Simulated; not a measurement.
Method: DFT PBE, scalar-relativistic, plane waves, PAW. Settings: cutoff 420 eV, Γ-centred meshes spaced at most about 0.3 Å⁻¹, and about 0.25 Å⁻¹ or finer for metals (2π included), Gaussian smearing. No spin polarisation.

These are static total energies at zero pressure.

**Question.** Order these relaxed structures of Pd3PtSe4 by energy, lowest first, with the energy over the lowest of them.
A. Space group Pmmm (No. 47), orthorhombic, a = 3.726 Å, b = 3.727 Å, c = 12.935 Å. Around Pd on a site of symmetry mm2 lie 4 Se at 2.47 Å; around Pd on a site of symmetry mmm lie 4 Se at 2.47 Å; Pt has 4 Se at 2.46 Å; around Se on its first site lie 4 Pd at 2.47 Å; 1 more site not described.
B. Space group Pmmm (No. 47), orthorhombic, a = 3.737 Å, b = 5.309 Å, c = 7.483 Å. Pd on a site of symmetry mm2 is surrounded by 6 Se at 2.64–2.66 Å; around Pd on a site of symmetry mmm lie 6 Se at 2.65–2.71 Å; around Pt lie 6 Se at 2.58–2.65 Å; around Se on a site of symmetry mmm lie 6 Pd at 2.64–2.65 Å; 2 more sites not described.

**Answer.** A (0 meV/atom), B (141 meV/atom). Counting Se atoms around Pd and Pt (those within 1.25 times the shortest such distance or 1.15 times the sum of covalent radii): A has Pd 4, Pt 4; B has Pd 6, Pt 6. Both come from invented guesses. The lowest form computed isn't among them: it has space group P4_2/m (No. 84), 20.5 Å³/atom and lies 18 meV/atom below the best shown.

Spin–orbit coupling, which can matter for Pt, is left out. Cells relaxed within their symmetry can be saddle points. Some candidate types were left out of the draw beforehand, so a known form may be missing.
